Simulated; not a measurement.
Structure: Zn₂TeS, ordered on the zincblende lattice (P-4m2) with 4 atoms a cell, at its r2SCAN minimum. It is tetragonal, P-4m2 (No. 115); conventional cell a = 4.082 Å, c = 5.724 Å, 23.85 Å³ an atom. S is surrounded by 4 Zn at 2.39 Å; Zn is surrounded by 2 S at 2.39 Å and 2 Te at 2.60 Å; Te is surrounded by 4 Zn at 2.60 Å.

```
S Zn Te
1.0
     4.08247    0.00000    0.00000
     0.00000    4.08247    0.00000
     0.00000    0.00000    5.72430
S Zn Te
1 2 1
Direct
  0.00000 0.00000 0.00000
  0.00000 0.50000 0.78134
  0.50000 0.00000 0.21866
  0.50000 0.50000 0.50000
```

The questions ask for values computed with a PAW code on this geometry. These are computed values for a non-magnetic cell that may be hypothetical; none is a measurement.

**Question.** Is there a gap with PBE, and of what kind?

**Answer.** PBE gives a direct gap of 0.97 eV at Γ.

**Question.** Estimate the gap with PBE+SOC on 6×6×4.

**Answer.** PBE+SOC gives a direct gap of 0.75 eV at Γ. The gap differs by -0.22 eV from PBE's.

**Question.** How does the gap change from PBE to r2SCAN (6×6×4)?

**Answer.** With r2SCAN the gap is 1.42 eV and direct, at Γ. The gap differs by +0.45 eV from PBE's.

**Question.** How does the gap change from PBE to HSE06 (4×4×4)?

**Answer.** HSE06 gives a direct gap of 1.92 eV at Γ. The gap differs by +0.95 eV from PBE's.

**Question.** Estimate the gap with PBE0 on 4×4×4.

**Answer.** The PBE0 gap is direct at Γ: 2.57 eV. The gap differs by +1.60 eV from PBE's.

Only the levels marked +SOC include spin-orbit coupling.

The meshes of the hybrids are coarse, so their gaps aren't converged to the digits shown.

Time and hardware: 7 timed runs behind this (inputs of 4 atoms) took 4.1 to 56 s of wall time each (median 14 s), on 2 threads (processor not recorded). For example: PBE band structure, 4.1 s; r2SCAN single point, 5 s; PBE relaxation, 11 s; r2SCAN relaxation, 16 s; HSE06 single point, 51 s; PBE0 single point, 56 s. Launch command: `dft run input.yaml --threads 2 --pin off --max-ram 2211MiB --backend cpu --events-out ev --progress --plain --runs-dir out`. This isn't a like-for-like benchmark. The program was a development build.
